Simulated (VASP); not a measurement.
## VASP inputs for BaF2 (strained fluorite)

INCAR

```
PREC = Accurate
ENCUT = 520
ISIF = 2
LREAL = .FALSE.
EDIFF = 1E-7
SIGMA = 0.01
NELM = 120
NBANDS = 19
LCHARG = .FALSE.
IBRION = -1
METAGGA = R2SCAN
NSW = 0
LASPH = .TRUE.
LWAVE = .FALSE.
ISMEAR = 0
ALGO = Normal
```

KPOINTS

```
KPOINTS created by Atomic Simulation Environment
0
Gamma
8 8 8
0 0 0
```

KPOINTS_OPT

```
special points
7
Reciprocal
0.0000000000 0.0000000000 0.0000000000 1
0.5000000000 0.0000000000 0.5000000000 1
0.6250000000 0.2500000000 0.6250000000 1
0.3750000000 0.3750000000 0.7500000000 1
0.5000000000 0.5000000000 0.5000000000 1
0.5000000000 0.2500000000 0.7500000000 1
0.0000000000 0.2291670000 -0.2291670000 1
```

POSCAR

```
Ba F
 1.0000000000000000
     0.0600729743000000    3.1107792895999999    3.1107792895999999
     3.1107792895999999    0.0600729743000000    3.1107792895999999
     3.1107792895999999    3.1107792895999999    0.0600729743000000
 Ba  F
   1   2
Cartesian
  0.0000000000000000  0.0000000000000000  0.0000000000000000
  1.5566371348265027  1.5566371348265029  1.5566371348265025
  4.7249944186734973  4.7249944186734973  4.7249944186734973
```

VASP ran with the recommended PBE PAW datasets (24 valence electrons in the cell).

Problem. Predict the results.

Solution. gap between bands v and c 7.40 eV; least direct gap 7.49 eV; pressure 2.1 GPa.

Band v is the last that the valence electrons fill when counted band by band, and c is the next. Levels in eV from the top of v:

| point | v−1 | v | c | c+1 |
| --- | --- | --- | --- | --- |
| Γ | -0.11 | -0.09 | 7.40 | 9.95 |
| X | -0.32 | -0.16 | 7.71 | 9.92 |
| K | -0.23 | -0.18 | 7.99 | 10.24 |
| L | -0.21 | -0.21 | 9.90 | 9.91 |
| W | -0.30 | -0.22 | 8.02 | 10.53 |

The r2SCAN single point behind this (3 atoms in its input) took 4.2 min of wall time on one MPI rank of Intel Xeon Platinum 8488C. Command: `mpirun -np 1 vasp_std`. The host was shared with other jobs, which can slow a run.
